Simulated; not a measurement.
**Na2V2Te3: which spin order is lowest?**

All numbers below come from DFT PBE, scalar-relativistic, plane waves, PAW. Cutoff 420 eV, Γ-centred meshes of about 0.25 Å⁻¹ or finer for metals and 0.3 Å⁻¹ for insulators (2π included), Gaussian smearing. Collinear spin where magnetic atoms keep a moment.

The cell below was relaxed from parallel moments. Cell and atoms were then relaxed again from each of the other starts listed; signs follow the order of the atoms, and wave vectors are in units of this cell's reciprocal vectors.

```yaml
crystal:
  lattice:
    - [4.87380, 0.00000, 0.00000]
    - [-2.43690, 4.22083, 0.00000]
    - [0.00000, 0.00000, 10.63654]
  atoms:
    - { symbol: Na, position: [0.33333, 0.66667, 0.88921] }
    - { symbol: Na, position: [0.66667, 0.33333, 0.11079] }
    - { symbol: V, position: [0.33333, 0.66667, 0.43826] }
    - { symbol: V, position: [0.66667, 0.33333, 0.56174] }
    - { symbol: Te, position: [0.00000, 0.00000, 0.50000] }
    - { symbol: Te, position: [0.33333, 0.66667, 0.19550] }
    - { symbol: Te, position: [0.66667, 0.33333, 0.80450] }
```

A. no spin polarisation
B. opposed moments in the cell: · · ↑ ↓ · · ·
C. parallel moments

**Question.** Rank the orders by energy.

**Answer.** B (opposed moments up to 1.7 μB) is lowest, 12 meV/atom under the next.

```json
{"start": "B", "ends with": "opposed", "ΔE (meV/atom)": "0", "largest site moment (μB)": "1.65", "net moment (μB/atom)": "0.00", "V (Å³/atom)": "29.09", "gap on mesh (eV)": "0.00", "group": "P-3m1"}
{"start": "A", "ends with": "no moments", "ΔE (meV/atom)": "12", "largest site moment (μB)": "0.00", "net moment (μB/atom)": "0.00", "V (Å³/atom)": "27.95", "gap on mesh (eV)": "0.00", "group": "P-3m1"}
{"start": "C", "ends with": "ferromagnetic", "ΔE (meV/atom)": "39", "largest site moment (μB)": "2.46", "net moment (μB/atom)": "0.86", "V (Å³/atom)": "31.26", "gap on mesh (eV)": "0.00", "group": "P-3m1"}
```

Only these collinear orders were computed.

The k mesh leaves some 4 meV/atom of noise in the energy of each metallic cell. These runs have no spin–orbit coupling, which can matter for Te.

Timing: 3 of the runs behind this (PBE cell relaxation; inputs of 7 atoms) took 2.1 to 8.7 min of wall time each, on one thread of Arm Neoverse V1. Launch command: `dft run input.yaml --threads 1 --pin off --max-ram 2560MiB --backend cpu --events-out ev --progress --plain --runs-dir out`. The hosts were shared, and the program was a development build.
